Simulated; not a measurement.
**WSe2: a single-point run**

The task is a single-point run on WSe2. The structure is shown as the input types it. The cell is built on a prototype (CdCl2 type) and needn't be the phase found in nature.

Computed with an electronic-structure code (density functional or hybrid calculation with the settings of its input, plane waves (as first typed), unless a step's input says otherwise).

2 further runs of the same task are left out: 1 for a known fault of the program, 1 that didn't finish.

### 1 Starting point

The structure is trigonal, space group R-3m (No. 166). Conventional cell: a = 3.287 Å, b = 3.287 Å, c = 19.492 Å, α = 90.00°, β = 90.00°, γ = 120.00°. Around W (site symmetry -3m) lie 6 Se at 2.55 Å. Se (site symmetry 3m) has 3 W at 2.55 Å as nearest neighbours.

As a file:

```cif
data_structure
_symmetry_space_group_name_H-M 'P 1'
_symmetry_Int_Tables_number 1
_cell_length_a 6.7687
_cell_length_b 6.7687
_cell_length_c 6.7687
_cell_angle_alpha 28.101
_cell_angle_beta 28.101
_cell_angle_gamma 28.101
_cell_volume 60.78
loop_
_atom_site_label
_atom_site_type_symbol
_atom_site_fract_x
_atom_site_fract_y
_atom_site_fract_z
_atom_site_occupancy
W1 W 0.00000 0.00000 0.00000 1
Se1 Se 0.24626 0.24626 0.24626 1
Se2 Se 0.75374 0.75374 0.75374 1
```

### 2 Running it

File input.yaml:

```yaml
crystal:
  lattice:
    - [1.6433003578, 0.948759904, 6.4972669668]
    - [-1.6433003578, 0.948759904, 6.4972669668]
    - [0.0, -1.8975198079, 6.4972669668]
  atoms:
    - { symbol: W, position: [0.0, 0.0, 0.0] }
    - { symbol: Se, position: [0.2462563275, 0.2462563275, 0.2462563275] }
    - { symbol: Se, position: [0.7537436725, 0.7537436725, 0.7537436725] }
kpoints:
  mp_grid: { grid: [6, 6, 6] }
hamiltonian:
  xc: pbe
scf:
  occupations: { method: fermi_dirac, width: 0.02 }
  n_extra_bands: 4
  max_iter: 59
output:
  forces: true
  stress: true
  eigenvalues: true
basis:
  ecutrho_ratio: 2
```

Run with:

```
$ dft run input.yaml --threads 4 --pin off --max-ram 3686MiB --backend cpu --events-out ev --progress --plain --runs-dir out
```

What it wrote:

```text
Warning: basis.ecutrho_ratio = 2 (ecutrho = 840 eV) is below the records' recommended 1680 eV
settings of this run that can trade accuracy for cost: basis.ecutrho_ratio < 4. Do not mix this run's numbers with those of runs without the same settings; the input reference describes each key
Warning: RAYON_NUM_THREADS=4 ignored (pool sized by the plan → 4); use --threads N
basis.fft_grid_basis auto: the FFT boxes are laid along the combinations [[1, 0, -1], [0, 1, -1], [0, 0, 1]] of the cell's own vectors, 3.287, 3.287 and 6.769 Å long. The dense box has 20×20×40 points. Along the cell's own vectors, as sized, it would have 40×40×40, 4.00 times as many. Of the 12 symmetry operations that the crystal satisfies within crystal.symmetry.tolerance (time reversal apart; of a slab, those that keep its plane) the dense box along the cell's own vectors carries 12, and the one as laid loses 8 of those. basis.fft_grid_basis: typed keeps the cell's own vectors: state it where this run's energies or levels are differenced outside the engine with another run's, or held beside a run that keeps those vectors.
scf.n_extra_bands = 4 over 23 filled bands (N_el = 46.0): the run solves 27 bands
Engine: dft, aarch64-unknown-linux-gnu
Pseudopotentials: kind: paw
Pseudopotential: W, paw, valence charge 14, recommended cutoff 420 eV (normal), W.paw
Pseudopotential: Se, paw, valence charge 16, recommended cutoff 420 eV (normal), Se.paw
Functional definition: PBE
  parameter kappa = 0.804
  parameter beta = 0.06672455060314922
  exchange = pbe_x(kappa = kappa, mu = beta*pi^2/3)
  correlation = pbe_c(beta = beta)
Crystal: 3 atoms, lattice volume = 60.779 Å³
Basis set: ecut = 420 eV, 1209 PW (Γ), FFT grids on a1−a3, a2−a3, a3, exchange–correlation on 40×40×80 points (8 copies of the dense FFT grid, shifted against one another)
Bands: 27, of which v1, the nominal top of the filled ones, is band 23 counted from 1 (22 counted from 0)
Symmetry: 12 space group operations
Space group: R-3m (ITA 166), of the structure as read, at distance tolerance 3.9e-5 Å
k-points: 32 of 216
Non-local potential: W, projectors of the file, l = 0: 3, l = 1: 2, l = 2: 2, l = 3: 1
Non-local potential: Se, projectors of the file, l = 0: 2, l = 1: 2, l = 2: 3, l = 3: 1
PAW form: soft (Blöchl's): semilocal exchange-correlation on the pseudo side does not see the compensation charge
PAW one-centre angular grid: W, 590 points (default); XC on 64 Gauss nodes
PAW one-centre angular grid: Se, 590 points (default); XC on 64 Gauss nodes
Initial density: superposition of atomic densities (neutral atoms: chi_scale 0, normalization atom), corrected by the library's trained network
Initial wavefunctions: pseudopotential atomic-orbital guess
Functional: x = pbe(κ = 0.804, μ = 0.2195149727645171), c = pbe(β = 0.06672455060314922)
SCF iter   1: F=—  HF=-21323.902710 eV  |F-HF|=—  |Δ(HF+E_count)|=         —  Δρ=2.92e-3  dr2=7.77e-3  ethr=1.77e-3  ⟨swp⟩=6.1  Hψ=3523  notcnv=0
preconditioner: auto → LDOS  [insulator: Δε(μ)=0.207 eV  Ē_g=8.212 eV  σ=0.020 eV  W_gap=0.50  n_scr=22 (ndim 8)  ℏωp=20.2 eV  f_vac=0.052  D(μ)=1.39/eV (n_scr^D=4)  ε∞_Penn≈7.1  β→1.0]
SCF iter   2: F=—  HF=-21323.903750 eV  |F-HF|=—  |Δ(HF+E_count)|=   1.04e-3  Δρ=9.48e-4  dr2=1.29e-3  ethr=1.69e-5  ⟨swp⟩=2.0  Hψ=1480  notcnv=0
SCF iter   3: F=—  HF=-21323.903594 eV  |F-HF|=—  |Δ(HF+E_count)|=   1.56e-4  Δρ=3.35e-4  dr2=2.13e-4  ethr=2.81e-6  ⟨swp⟩=2.0  Hψ=1280  notcnv=0
SCF iter   4: F=—  HF=-21323.903558 eV  |F-HF|=—  |Δ(HF+E_count)|=   3.57e-5  Δρ=7.23e-5  dr2=9.42e-6  ethr=4.63e-7  ⟨swp⟩=2.0  Hψ=1081  notcnv=0
SCF iter   5: F=—  HF=-21323.903547 eV  |F-HF|=—  |Δ(HF+E_count)|=   1.07e-5  Δρ=1.37e-5  dr2=3.31e-7  ethr=2.05e-8  ⟨swp⟩=2.0  Hψ=1095  notcnv=0
SCF iter   6: F=-21323.903547 eV  HF=-21323.903547 eV  |F-HF|=2.14e-9  |Δ(HF+E_count)|=   8.89e-8  Δρ=3.22e-6  dr2=8.25e-9  ethr=2.17e-10  ⟨swp⟩=5.3  Hψ=3508  notcnv=0
SCF 1 converged in 6 iterations: F = -21323.903547 eV  dr2 = 8.25e-9
SCF converged after 6 iterations
Free energy (F): -21323.903547 eV
Harris-Foulkes:  -21323.903547 eV  (|F-HF|=2.14e-9)
Internal energy: -21323.901998 eV  (E = F + TS)
E sigma→0 (E₀):  -21323.902773 eV
Entropy (-TS):   -0.001549 eV (-0.516 meV/atom)
Fermi energy:    13.413018 eV
--- Per-component energies (eV) ---
  E_band       = -841.182596
  E_kinetic    = 689.053393
  E_local      = -5634.381788  (includes V_loc(G=0)·N_el)
  E_nonlocal   = -1189.149836
  E_hartree    = 2709.141334
  E_xc         = -476.062787
  E_vxc        = -436.186763  (∫ρ·V_xc dr)
  E_paw        = -12385.995828  (= ΣΔE_a)
  E_vpaw       = 311.269368  (= ΣTr[D̂ρ^β])
  E_aug_tail   = -0.069780  (compensation charges beyond the density's cutoff)
  E_ewald      = -5036.436707
  E_smearing   = -0.001549  (= −TS)
  E_closure    = -0.000000  (closes the sum)
  Σ components = -21323.903547   (vs F -21323.903547, Δ=0.00e0)
--- Forces (eV/Å), atoms counted from 1 ---
  atom   1  W      0.00000000     0.00000000     0.00000000
  atom   2  Se     0.00000000    -0.00000000    -0.29070475
  atom   3  Se     0.00000000     0.00000000     0.29070475
  max |Σ_I F_I| component: 0.00e0 eV/Å
--- Stress (GPa, compression-positive) ---
        2.574222       0.000000       0.000000
        0.000000       2.574222       0.000000
        0.000000       0.000000       5.044972
  P = ⅓ Tr σ = 3.3978 GPa (33.978 kbar)
--- Band table (eV; the first three rows and the last of 32) ---
  k-point 0: bands = ["-61.2861", "-34.9300", "-34.9300", "-34.9295", "-34.9295", "-34.9036", "-34.9036", "-34.9034", "-34.9034", "-34.8914", "-34.8908", "-25.5083", "-25.4783", "-25.4783", "-2.2483", "-0.7699", "5.8529", "9.9907", "9.9907", "11.5972", "11.7949", "12.7544", "12.7544", "13.6940", "13.6940", "16.8486", "16.8486"]
  k-point 1: bands = ["-61.2835", "-34.9298", "-34.9297", "-34.9289", "-34.9284", "-34.9043", "-34.9038", "-34.9036", "-34.9035", "-34.8908", "-34.8902", "-25.5377", "-25.4961", "-25.4922", "-1.8189", "-0.6143", "6.4326", "9.0207", "10.1447", "10.5894", "11.5721", "11.9204", "12.0881", "13.5873", "14.4204", "16.0779", "16.6338"]
  k-point 2: bands = ["-61.2783", "-34.9302", "-34.9295", "-34.9266", "-34.9263", "-34.9055", "-34.9042", "-34.9041", "-34.9037", "-34.8896", "-34.8892", "-25.6546", "-25.5197", "-25.4718", "-0.8221", "-0.1802", "7.2821", "7.8019", "8.4564", "9.8892", "10.3891", "11.4642", "11.8816", "14.5483", "14.7103", "16.6808", "16.8196"]
  k-point 31: bands = ["-61.2861", "-34.9300", "-34.9300", "-34.9295", "-34.9295", "-34.9037", "-34.9037", "-34.9033", "-34.9033", "-34.8911", "-34.8911", "-25.5083", "-25.4783", "-25.4783", "-1.9709", "-1.2074", "6.9801", "9.0835", "10.0159", "10.0159", "12.7696", "12.7696", "12.9331", "13.5419", "13.5419", "17.0123", "17.0123"]
settings of this run that can trade accuracy for cost: basis.ecutrho_ratio < 4. Do not mix this run's numbers with those of runs without the same settings; the input reference describes each key
```

Run time: 2 s. Hardware: 4 threads of Arm Neoverse N1, shared host; peak memory 0.39 GiB.

### 3 A second look at the input

The run converged and reported no error, with warnings (cutoff below recommended). Its log warns: «basis.ecutrho_ratio = 2 (ecutrho = 840 eV) is below the records' recommended 1680 eV»

Look at the input: basis.ecutrho_ratio is 2. The density cutoff must be at least four times the energy cutoff of the waves.

Run again and compare: delete basis.ecutrho_ratio (the default then holds).

### 4 A check with that setting changed

Besides the cure, the input differs in scf.max_iter.

Edit input.yaml of step 2 so:

```diff
@@ -16,3 +16,2 @@
   n_extra_bands: 4
-  max_iter: 59
 output:
@@ -21,3 +20 @@
   eigenvalues: true
-basis:
-  ecutrho_ratio: 2
```

Run with:

```
$ dft run input.yaml --threads 4 --pin off --max-ram 3686MiB --backend cpu --events-out ev --progress --plain --runs-dir out
```

From the output:

```text
[...]
Basis set: ecut = 420 eV, 1209 PW (Γ), FFT grids on a1−a3, a2−a3, a3, exchange–correlation on 48×48×96 points (8 copies of the dense FFT grid, shifted against one another)
[...]
k-points: 32 of 216
[...]
SCF iter   1: F=—  HF=-21323.893739 eV  |F-HF|=—  |Δ(HF+E_count)|=         —  Δρ=2.94e-3  dr2=7.78e-3  ethr=1.77e-3  ⟨swp⟩=6.1  Hψ=3520  notcnv=0
preconditioner: auto → LDOS  [insulator: Δε(μ)=0.207 eV  Ē_g=8.212 eV  σ=0.020 eV  W_gap=0.50  n_scr=22 (ndim 8)  ℏωp=20.2 eV  f_vac=0.036  D(μ)=1.39/eV (n_scr^D=4)  ε∞_Penn≈7.1  β→1.0]
SCF iter   2: F=—  HF=-21323.894937 eV  |F-HF|=—  |Δ(HF+E_count)|=   1.20e-3  Δρ=9.49e-4  dr2=1.30e-3  ethr=1.69e-5  ⟨swp⟩=2.0  Hψ=1485  notcnv=0
[...]
SCF iter   5: F=—  HF=-21323.894743 eV  |F-HF|=—  |Δ(HF+E_count)|=   5.43e-6  Δρ=1.37e-5  dr2=3.25e-7  ethr=2.11e-8  ⟨swp⟩=2.0  Hψ=1095  notcnv=0
SCF iter   6: F=-21323.894743 eV  HF=-21323.894743 eV  |F-HF|=1.05e-8  |Δ(HF+E_count)|=   8.59e-8  Δρ=2.94e-6  dr2=8.32e-9  ethr=2.17e-10  ⟨swp⟩=5.4  Hψ=3552  notcnv=0
[...]
SCF converged after 6 iterations
Free energy (F): -21323.894743 eV
[...]
E sigma→0 (E₀):  -21323.893968 eV
[...]
Fermi energy:    13.412950 eV
[...]
  P = ⅓ Tr σ = 3.2177 GPa (32.177 kbar)
[...]
```

It took 1.6 s on 4 threads of Arm Neoverse N1, shared host; peak memory 0.38 GiB.

| run | ending | energy change | pressure (GPa) | gap (eV) | force (eV/Å) | cycles | time |
| --- | --- | --- | --- | --- | --- | --- | --- |
| first try | converged | -2.9 meV/atom | 3.4 | 0.00 | 0.29 | 6 | 2 s |
| second try | converged | 0 | 3.2 | 0.00 | 0.30 | 6 | 1.6 s |

### 5 Summary of results

| quantity | value |
| --- | --- |
| first try | converged, 6 SCF cycles |
| fault in the input | density grid too coarse |
| second try | converged, 6 SCF cycles |
| energy (zero set by the potentials) | -21323.8947 eV |
| pressure | 3.22 GPa |
| gap on the mesh | none (metal on this mesh) |
| largest force | 0.299 eV/Å |

**Reading.** Both runs converge, but the first lies -2.9 meV/atom from the second. The second, on usual settings, is the one to trust of the two, though its own convergence isn't tested here. The largest force in the second run is 0.299 eV/Å, so the atoms are not at their relaxed places. The reference has no spin polarisation; with W present, a magnetic state may lie lower.
